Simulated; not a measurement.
An input:

```yaml
crystal:
  lattice:
    - [-2.6523592552, 3.0517404783, 1.3015915843]
    - [3.0517404783, -2.6523592552, 1.3015915843]
    - [1.85741841, 1.85741841, -0.5701241427]
  atoms:
    - { symbol: Rh, position: [0.0102097093, 0.9897902907, 1.0] }
    - { symbol: Rh, position: [0.7397902907, 0.2602097093, 0.5] }
hamiltonian:
  xc: revpbe
  pseudopotentials:
    kind: paw
    paw:
      Rh: "pseudopotentials/Rh.paw"
basis:
  ecutwfc: 420
  fft_grid_basis: typed
kpoints:
  mp_grid: { grid: [14, 14, 13], shift: [0, 0, 0] }
magnetization:
  spin_polarized: false
scf:
  occupations: { method: fermi_dirac, width: 0.1 }
  lower_state_search: "off"
output:
  stress: true
```

and its output:

```
Engine: dft, aarch64-unknown-linux-gnu
Pseudopotentials: kind: paw
Pseudopotential: Rh, paw, valence charge 17, recommended cutoff 420 eV (normal) 
Functional definition: revPBE
  parameter kappa = 1.245
  parameter beta = 0.06672455060314922
  exchange = pbe_x(kappa = kappa, mu = beta*pi^2/3)
  correlation = pbe_c(beta = beta)
Crystal: 2 atoms, lattice volume = 28.879 Å³
Basis set: ecut = 420 eV, 573 PW (Γ)
Bands: 21, of which v1, the nominal top of the filled ones, is band 17 counted from 1 (16 counted from 0)
Symmetry: 4 space group operations
Space group: C2/c (ITA 15), of the structure as read, at distance tolerance 3.1e-5 Å
k-points: 687 of 2548
Non-local potential: Rh, projectors of the file, l = 0: 3, l = 1: 2, l = 2: 2, l = 3: 1
PAW form: soft (Blöchl's): semilocal exchange-correlation on the pseudo side does not see the compensation charge
PAW frozen core: Rh, regenerated for the run's functional, and the local potential with it (the file was generated under x = pbe(κ = 0.804, μ = 0.2195149727645171), c = pbe(β = 0.06672455060314922))
PAW one-centre angular grid: Rh, 590 points (default); XC on 64 Gauss nodes
Initial density: superposition of atomic densities (neutral atoms: chi_scale 0, normalization atom), corrected by the library's trained network
Initial wavefunctions: pseudopotential atomic-orbital guess
Functional: x = revpbe(κ = 1.245, μ = 0.2195149727645171), c = pbe(β = 0.06672455060314922)
SCF iter   1: F=—  HF=-12816.035228 eV  |F-HF|=—  |Δ(HF+E_count)|=         —  Δρ=1.24e-2  dr2=1.34e-2  ethr=1.77e-3  ⟨swp⟩=4.8  Hψ=56402  notcnv=0
SCF iter   2: F=—  HF=-12816.035092 eV  |F-HF|=—  |Δ(HF+E_count)|=   1.36e-4  Δρ=6.05e-3  dr2=3.56e-3  ethr=3.93e-5  ⟨swp⟩=2.3  Hψ=25303  notcnv=0
SCF iter   3: F=—  HF=-12816.034682 eV  |F-HF|=—  |Δ(HF+E_count)|=   4.09e-4  Δρ=6.37e-4  dr2=3.38e-5  ethr=1.05e-5  ⟨swp⟩=2.5  Hψ=23175  notcnv=0
SCF iter   4: F=—  HF=-12816.034698 eV  |F-HF|=—  |Δ(HF+E_count)|=   1.61e-5  Δρ=1.83e-4  dr2=5.99e-6  ethr=9.94e-8  ⟨swp⟩=2.2  Hψ=23753  notcnv=0
SCF iter   5: F=—  HF=-12816.034697 eV  |F-HF|=—  |Δ(HF+E_count)|=   1.63e-6  Δρ=4.02e-5  dr2=4.39e-7  ethr=1.76e-8  ⟨swp⟩=2.3  Hψ=23413  notcnv=0
SCF iter   6: F=—  HF=-12816.034697 eV  |F-HF|=—  |Δ(HF+E_count)|=   1.04e-8  Δρ=1.75e-5  dr2=1.19e-7  ethr=2.94e-10  ⟨swp⟩=4.3  Hψ=51644  notcnv=0
SCF iter   7: F=-12816.034697 eV  HF=-12816.034697 eV  |F-HF|=2.47e-10  |Δ(HF+E_count)|=   2.03e-8  Δρ=5.23e-6  dr2=4.04e-9  ethr=2.94e-10  ⟨swp⟩=4.0  Hψ=47269  notcnv=0
SCF 1 converged in 7 iterations: F = -12816.034697 eV  dr2 = 4.04e-9
SCF converged after 7 iterations
Free energy (F): -12816.034697 eV
Harris-Foulkes:  -12816.034697 eV  (|F-HF|=2.47e-10)
Internal energy: -12815.949912 eV  (E = F + TS)
E sigma→0 (E₀):  -12815.992304 eV
Entropy (-TS):   -0.084785 eV (-42.392 meV/atom)
Fermi energy:    21.132038 eV
--- Per-component energies (eV) ---
  E_band       = -210.353102
  E_kinetic    = 1147.324658
  E_local      = -3342.010283  (includes V_loc(G=0)·N_el)
  E_nonlocal   = 709.034187
  E_hartree    = 1187.056040
  E_xc         = -443.958097
  E_vxc        = -556.855385  (∫ρ·V_xc dr)
  E_paw        = -7184.708634  (= ΣΔE_a)
  E_vpaw       = -541.960924  (= ΣTr[D̂ρ^β])
  E_aug_tail   = 0.001761  (compensation charges beyond the density's cutoff)
  E_ewald      = -4888.539818
  E_core_change = -0.149725  (= ΣΔE_core)
  E_smearing   = -0.084785  (= −TS)
  E_closure    = 0.000000  (closes the sum)
  Σ components = -12816.034697   (vs F -12816.034697, Δ=0.00e0)
--- Stress (GPa, compression-positive) ---
       10.152167      -0.840198      -0.110683
       -0.840198      10.152167      -0.110683
       -0.110683      -0.110683       8.608219
  P = ⅓ Tr σ = 9.6375 GPa (96.375 kbar)
```

Cost: the revPBE equation of state behind this (2 atoms in its input) took 10 s on 2 threads (processor not recorded). The program was a development build.
